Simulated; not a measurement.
All numbers below come from DFT PBE, scalar-relativistic, plane waves, PAW. The screen uses 420 eV, coarse Γ-centred meshes (up to 0.6 Å⁻¹ on the start cell), Gaussian smearing of 0.2 eV, tolerances of 0.08 eV/Å and 0.8 GPa and 16 steps at most, with the symmetry of each start kept. No spin polarisation. Energies are free energies per atom, good to about 0.1 eV/atom between metallic cells, end volumes are rough, and groups of ends are read at 0.1 Å.

Two trial cells of BeTe₄, not yet relaxed:

A.

```
Be Te
1.0
     4.85295    0.00000    0.00000
    -1.33423    4.72091    0.00000
    -0.39636   -1.86932    6.54998
Be Te
1 4
Direct
  0.50000 0.50000 0.00000
  0.50000 0.00000 0.00000
  0.50000 0.50000 0.50000
  0.17825 0.41767 0.78942
  0.82175 0.58233 0.21058
```

B.

```
Be Te
1.0
     5.17545    0.00000    0.00000
     0.00000    5.17545    0.00000
     0.00000    0.00000    5.17545
Be Te
1 4
Cartesian
  0.0000 0.0000 0.0000
  2.5877 2.5877 2.5877
  2.5877 0.0000 0.0000
  0.0000 2.5877 0.0000
  0.0000 0.0000 2.5877
```

Question: Which is lower as given, and which after relaxing?

Answer: As given, B is lower by 0.58 eV/atom. Relaxed, A is lower by 0.21 eV/atom, so the order turns round. A goes from P-1 at 30.0 Å³/atom to P-1 at 34.5 Å³/atom and gains 0.82 eV/atom. B goes from Pm-3m at 27.7 Å³/atom to Pm-3m at 25.5 Å³/atom and gains 0.03 eV/atom. The closest pair in A goes from Be–Te at 1.94 Å to Be–Te at 2.38 Å. The closest pair in B goes from Be–Te at 2.59 Å to Be–Te at 2.52 Å. At the end: counting Te atoms around Be (those within 1.25 times the shortest such distance or 1.15 times the sum of covalent radii; a plus sign parts nearer from farther groups), A has Be 2+4 and B has Be 6. A holds Te–Te nets (shortest 3.02 Å); in B the shortest Te–Te distance is 3.56 Å.

Spin–orbit coupling, which can matter for Te, is left out.

Of two of the runs behind this (PBE cell relaxation; inputs of 5 atoms), the shorter took 7.5 s of wall time and the longer 2.7 min, on one thread of Intel Xeon at 2.7 GHz. Launch command: `dft run input.yaml --threads 1 --pin off --max-ram 2560MiB --backend cpu --events-out ev --progress --plain --runs-dir out`. The hosts were shared with other jobs. The program was a development build.
